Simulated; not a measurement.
Polymorphs of Zr3B

Computed with DFT PBE, scalar-relativistic, plane waves, PAW. Settings: cutoff 420 eV, Γ-centred meshes spaced at most about 0.3 Å⁻¹, and about 0.25 Å⁻¹ or finer for metals (2π included), Gaussian smearing. No spin polarisation.

Formation energies are uncorrected and refer to the elements' standard structures at the same level.

All energies are static (0 K, no zero-point motion). Larger cells and other orderings weren't all tried, so the list isn't exhaustive.

Invented guesses were relaxed alike, and ends that match in structure were merged. ΔE counts from the first row. Coordination counts Zr atoms around B (those within 1.25 times the shortest such distance or 1.15 times the sum of covalent radii; a plus sign parts nearer from farther groups). The ends were matched against large subsets of the Crystallography Open Database and the Materials Project, so a missing match doesn't prove that a structure is unreported.

| # | reached from | type and space group | atoms | Å³/atom | coordination | ΔE (meV/atom) | gap on mesh (eV) | in databases |
| --- | --- | --- | --- | --- | --- | --- | --- | --- |
| 1 | AlF3 type (R-3c) | anti-AlF3, R-3c (No. 167) | 8 | 20.0 | B 6 | 0 | 0.00 | no match |
| 2 | Cu3Au (L1_2) type (Pm-3m) | Cu3Au (L1_2), Pm-3m (No. 221) | 4 | 17.9 | B 12 | 382 | 0.00 | no match |
| 3 | Mo3Os type (Pm-3n) | A15, Pm-3n (No. 223) | 8 | 18.3 | B 12 | 420 | 0.00 | no match |
| 4 | Li3N type (P6/mmm) | Li3N, P6/mmm (No. 191) | 4 | 20.2 | B 2+6 | 433 | 0.00 | no match |
| 5 | random cell | Im-3m (No. 229) | 4 | 19.7 | B 6 | 997 | 0.00 | no match |

The lowest: Space group R-3c (No. 167), trigonal, a = 5.823 Å, c = 16.377 Å. Zr has 2 B at 2.38 Å and 12 Zr at 3.35–3.37 Å; B has 6 Zr at 2.38 Å. Its energy over the elements is −0.17 eV/atom. Whether it is stable depends on the other phases of the system, which aren't compared here. An observed structure of this formula, if there is one, may be missing.

```cif
data_structure
_symmetry_space_group_name_H-M 'P 1'
_symmetry_Int_Tables_number 1
_cell_length_a 6.4114
_cell_length_b 6.4114
_cell_length_c 6.4114
_cell_angle_alpha 54.019
_cell_angle_beta 54.019
_cell_angle_gamma 54.019
_cell_volume 160.32
loop_
_atom_site_label
_atom_site_type_symbol
_atom_site_fract_x
_atom_site_fract_y
_atom_site_fract_z
_atom_site_occupancy
Zr1 Zr 0.58231 0.91769 0.25000 1
Zr2 Zr 0.25000 0.58231 0.91769 1
Zr3 Zr 0.91769 0.25000 0.58231 1
Zr4 Zr 0.41769 0.08231 0.75000 1
Zr5 Zr 0.75000 0.41769 0.08231 1
Zr6 Zr 0.08231 0.75000 0.41769 1
B1 B 0.00000 0.00000 0.00000 1
B2 B 0.50000 0.50000 0.50000 1
```

The second: Space group Pm-3m (No. 221), cubic, a = 4.153 Å. Zr has 4 B at 2.94 Å and 8 Zr at 2.94 Å; B is surrounded by 12 Zr at 2.94 Å. Counting Zr atoms around B, the first has B 6 and the second has B 12. Cells relaxed within their symmetry can be saddle points.

```
Zr B
1.0
     4.15294    0.00000    0.00000
     0.00000    4.15294    0.00000
     0.00000    0.00000    4.15294
Zr B
3 1
Cartesian
  0.0000 2.0765 2.0765
  2.0765 0.0000 2.0765
  2.0765 2.0765 0.0000
  0.0000 0.0000 0.0000
```

Some types were kept out of the candidates beforehand, so the set may lack a known form.
